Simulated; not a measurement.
The elements of this relaxed trial crystal are hidden behind letters.

```
lattice vectors (Å)
   7.2340    0.0000    0.0000
  -3.6170    6.2648    0.0000
   0.0000    0.0000    3.6195
fractional positions
X 0.3333 0.6667 0.0000
X 0.6667 0.3333 0.0000
Z 0.0000 0.0000 0.0000
Q 0.5000 0.0000 0.0000
Q 0.0000 0.5000 0.0000
Q 0.5000 0.5000 0.0000
```

Method: DFT PBE, scalar-relativistic, plane waves, PAW. Plane waves to 420 eV, a 6×6×10 mesh through Γ for the 6-atom cell and 0.10 eV Gaussian smearing; no spin polarisation.

```
Space group                               : P6/mmm (No. 191)
Conventional cell                         : a = 7.234 Å, c = 3.620 Å
Volume per atom                           : 27.34 Å³
Density                                   : 2.50 g/cm³
Energy over the elements                  : −1.05 eV/atom
Gap on the 6×6×10 mesh of the 6-atom cell : 0 eV (a metal)
```

Energies are uncorrected and count from the elements' standard states at the same level.

Task: X is an s-block element of period 4, Z is a p-block element of period 5 and Q is a p-block element of period 2. Which elements are they?

Result: X = Ca, Z = Sn, Q = O, so the formula is Ca2SnO3. Density times volume gives a mean mass of 2.50 × 27.34/1.6605 = 41.2 u per atom, and this set has 41.1 u. Around Ca lie 3 O at 2.09 Å, 2 Ca at 3.62 Å, 3 Ca at 4.18 Å, 3 Sn at 4.18 Å and 6 O at 4.18 Å; Sn is surrounded by 6 O at 3.62 Å, 2 Sn at 3.62 Å and 6 Ca at 4.18 Å; O is surrounded by 2 Ca at 2.09 Å, 2 Sn at 3.62 Å and 6 O at 3.62 Å. Other sets within the hints have nearly the same mass, so mass alone doesn't settle it; this one was computed.

A structure relaxed within its symmetry needn't be a true minimum. Another cell of Ca2SnO3 relaxed alike, in Cmmm, lies 1.04 eV/atom lower, so this cell isn't the stable form at this level.

Wall-clock times with 6 atoms in the input, where recorded: PBE single point, 28 s; PBE cell relaxation (4 runs), 40 s to 6.2 min each. They ran on one thread of Intel Xeon at 2.5 GHz (Skylake/Cascade Lake). Launch command: `dft run input.yaml --threads 1 --pin off --max-ram 2560MiB --backend cpu --events-out ev --progress --plain --runs-dir out`. This isn't a like-for-like benchmark. The hosts were shared, and the program was a development build.
